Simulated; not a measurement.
Computed with an electronic-structure code, DFT PBE, scalar-relativistic, plane waves, PAW. Several structures of GaS₅ were relaxed, and the powder pattern of one of them was computed from 10° to 70° in 2θ (λ = 1.5406 Å; lines under 1 % are left out).

Cu Kα1 powder pattern (kinematic, no thermal factors).
```tsv
2θ (°)	relative intensity
12.99	1
16.44	14
21.01	100
22.61	20
28.08	76
31.05	67
33.23	28
34.84	20
35.82	18
38.75	2
39.69	2
40.57	7
42.77	3
43.23	35
46.16	47
48.16	1
48.91	34
49.32	14
50.80	4
51.23	10
52.67	3
52.70	8
56.27	1
56.68	6
58.02	22
58.05	24
59.11	2
59.77	4
61.80	21
62.47	4
63.08	1
65.08	11
66.32	4
68.92	2
69.52	2
```

**Question.** Which structure gives it?
A. Space group I4/mmm (No. 139), tetragonal, a = 7.161 Å, c = 4.777 Å. Ga is surrounded by 6 S at 2.39–2.48 Å; S on a site of symmetry m2m is surrounded by 2 S at 2.39 Å, 1 Ga at 2.48 Å and 1 S at 2.59 Å; S on a site of symmetry 4/mmm is surrounded by 2 Ga at 2.39 Å and 4 S at 2.59 Å.
B. Space group P-3m1 (No. 164), trigonal, a = 7.860 Å, c = 5.388 Å. Around Ga lie 3 S at 2.29 Å; around S on a site of symmetry 2/m lie 2 Ga at 2.29 Å; S on a site of symmetry m has 2 S at 2.10 Å and 1 S at 2.88 Å; 1 more site not described.
C. Space group P4/mmm (No. 123), tetragonal, a = 4.961 Å, c = 4.875 Å. Ga is surrounded by 6 S at 2.44–2.48 Å; S on a site of symmetry mmm has 4 S at 2.44–2.48 Å; S on a second site of symmetry mmm has 2 S at 2.44 Å and 2 Ga at 2.48 Å; 1 more site not described.

**Answer.** B. Its strongest line, at 2θ = 21.01°, has d = λ/(2 sin θ) = 4.225 Å and is the (1 0 1) reflection of the conventional P-3m1 cell with a = 7.860 Å, c = 5.388 Å. The others have their strongest lines at 17.5° (A); 17.9° (C).

The cells needn't be stable.
